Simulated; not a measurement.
An input:

```yaml
crystal:
  lattice:
    - [4.7070987211, 0.0, 0.0]
    - [-2.3535493606, 4.0764670706, 0.0]
    - [0.0, 0.0, 3.0170200154]
  atoms:
    - { symbol: Ga, position: [1.0, 1.0, 0.0] }
    - { symbol: Ga, position: [0.3333333333, 0.6666666667, 0.5] }
    - { symbol: Ga, position: [0.6666666667, 0.3333333333, 0.5] }
hamiltonian:
  xc: pbe
  pseudopotentials:
    kind: paw
    paw:
      Ga: "pseudopotentials/Ga.paw"
basis:
  ecutwfc: 420
  fft_grid_basis: typed
kpoints:
  mp_grid: { grid: [10, 10, 14], shift: [0, 0, 0] }
magnetization:
  spin_polarized: false
scf:
  occupations: { method: fermi_dirac, width: 0.1 }
output:
  write_density: true
  write_potential: true
  elf: true
  volumetric_format: npy
```

Terminal output

```
Engine: dft, x86_64-unknown-linux-gnu
Pseudopotentials: kind: paw
Pseudopotential: Ga, paw, valence charge 13, recommended cutoff 420 eV (normal) 
Functional definition: PBE
  parameter kappa = 0.804
  parameter beta = 0.06672455060314922
  exchange = pbe_x(kappa = kappa, mu = beta*pi^2/3)
  correlation = pbe_c(beta = beta)
Crystal: 3 atoms, lattice volume = 57.892 Å³
Basis set: ecut = 420 eV, 1133 PW (Γ)
Bands: 24, of which v1, the nominal top of the filled ones, is band 20 counted from 1 (19 counted from 0)
Symmetry: 24 space group operations
Space group: P6/mmm (ITA 191), of the structure as read, at distance tolerance 3.9e-5 Å
k-points: 112 of 1400
Non-local potential: Ga, projectors of the file, l = 0: 2, l = 1: 2, l = 2: 3, l = 3: 1
PAW form: soft (Blöchl's): semilocal exchange-correlation on the pseudo side does not see the compensation charge
PAW one-centre angular grid: Ga, 590 points (default); XC on 64 Gauss nodes
Initial density: superposition of atomic densities (neutral atoms: chi_scale 0, normalization atom), corrected by the library's trained network
Initial wavefunctions: pseudopotential atomic-orbital guess
Functional: x = pbe(κ = 0.804, μ = 0.2195149727645171), c = pbe(β = 0.06672455060314922)
SCF iter   1: F=—  HF=-11348.939826 eV  |F-HF|=—  |Δ(HF+E_count)|=         —  Δρ=1.41e-3  dr2=5.75e-4  ethr=1.77e-3  ⟨swp⟩=5.2  Hψ=10472  notcnv=0
SCF iter   2: F=—  HF=-11348.938854 eV  |F-HF|=—  |Δ(HF+E_count)|=   9.72e-4  Δρ=7.88e-4  dr2=2.49e-4  ethr=1.48e-6  ⟨swp⟩=2.1  Hψ=4907  notcnv=0
SCF iter   3: F=—  HF=-11348.938975 eV  |F-HF|=—  |Δ(HF+E_count)|=   1.20e-4  Δρ=4.26e-4  dr2=8.71e-5  ethr=6.39e-7  ⟨swp⟩=2.0  Hψ=4893  notcnv=0
SCF iter   4: F=—  HF=-11348.938912 eV  |F-HF|=—  |Δ(HF+E_count)|=   6.23e-5  Δρ=6.85e-5  dr2=1.69e-6  ethr=2.23e-7  ⟨swp⟩=2.0  Hψ=4879  notcnv=0
SCF iter   5: F=—  HF=-11348.938913 eV  |F-HF|=—  |Δ(HF+E_count)|=   4.29e-7  Δρ=3.16e-5  dr2=3.90e-7  ethr=4.34e-9  ⟨swp⟩=2.0  Hψ=4883  notcnv=0
SCF iter   6: F=-11348.938913 eV  HF=-11348.938913 eV  |F-HF|=7.99e-8  |Δ(HF+E_count)|=   1.35e-7  Δρ=1.05e-5  dr2=4.45e-8  ethr=2.56e-10  ⟨swp⟩=4.1  Hψ=9458  notcnv=0
SCF 1 converged in 6 iterations: F = -11348.938913 eV  dr2 = 4.45e-8
SCF converged after 6 iterations
Free energy (F): -11348.938913 eV
Harris-Foulkes:  -11348.938913 eV  (|F-HF|=7.99e-8)
Internal energy: -11348.892921 eV  (E = F + TS)
E sigma→0 (E₀):  -11348.915917 eV
Entropy (-TS):   -0.045991 eV (-15.330 meV/atom)
Fermi energy:    9.395359 eV
--- Per-component energies (eV) ---
  E_band       = -116.399428
  E_kinetic    = 343.411708
  E_local      = -5410.864397  (includes V_loc(G=0)·N_el)
  E_nonlocal   = 1265.987961
  E_hartree    = 2537.369813
  E_xc         = -208.107009
  E_vxc        = -174.249192  (∫ρ·V_xc dr)
  E_paw        = -5955.704314  (= ΣΔE_a)
  E_vpaw       = -1215.437795  (= ΣTr[D̂ρ^β])
  E_aug_tail   = -0.000392  (compensation charges beyond the density's cutoff)
  E_ewald      = -3920.986291
  E_smearing   = -0.045991  (= −TS)
  E_closure    = -0.000000  (closes the sum)
  Σ components = -11348.938913   (vs F -11348.938913, Δ=0.00e0)
--- Band table (eV; the first three rows and the last of 112) ---
  k-point 0: bands = ["-5.6236", "-5.4583", "-5.4583", "-5.4406", "-5.4276", "-5.3973", "-5.3973", "-5.3697", "-5.3697", "-5.3687", "-5.3687", "-5.3672", "-5.3672", "-5.2387", "-5.2387", "-1.4674", "6.7800", "7.0628", "8.2873", "8.2873", "8.4861", "8.4861", "14.2495", "17.7080"]
  k-point 1: bands = ["-5.6142", "-5.4578", "-5.4578", "-5.4318", "-5.4199", "-5.4199", "-5.4168", "-5.3924", "-5.3924", "-5.3504", "-5.3504", "-5.3502", "-5.3502", "-5.2398", "-5.2398", "-1.3823", "6.8372", "7.1396", "8.3657", "8.3657", "8.5762", "8.5762", "13.1572", "18.9672"]
  k-point 2: bands = ["-5.5883", "-5.4601", "-5.4601", "-5.4512", "-5.4512", "-5.4199", "-5.4199", "-5.4074", "-5.3865", "-5.3405", "-5.3405", "-5.3267", "-5.3267", "-5.2418", "-5.2418", "-1.1267", "6.9906", "7.3714", "8.5972", "8.5972", "8.8451", "8.8451", "11.3675", "18.7071"]
  k-point 111: bands = ["-5.5805", "-5.5574", "-5.4793", "-5.4708", "-5.4572", "-5.4535", "-5.4340", "-5.4214", "-5.3601", "-5.3226", "-5.3218", "-5.2411", "-5.2211", "-5.2161", "-5.1991", "4.5661", "5.2834", "5.5825", "6.1854", "6.8658", "7.3524", "13.2874", "14.5030", "14.5105"]
```

Launched by

```sh
dft run input.yaml --threads 1 --pin off --max-ram 3584MiB --backend cpu --events-out ev --progress --plain --runs-dir out
```

On 1 thread of Intel(R) Xeon(R) Platinum 8259CL CPU @ 2.50GHz (Skylake/Cascade Lake) (shared host) this took about 9.8 s of wall time and 9.8 s of CPU time.
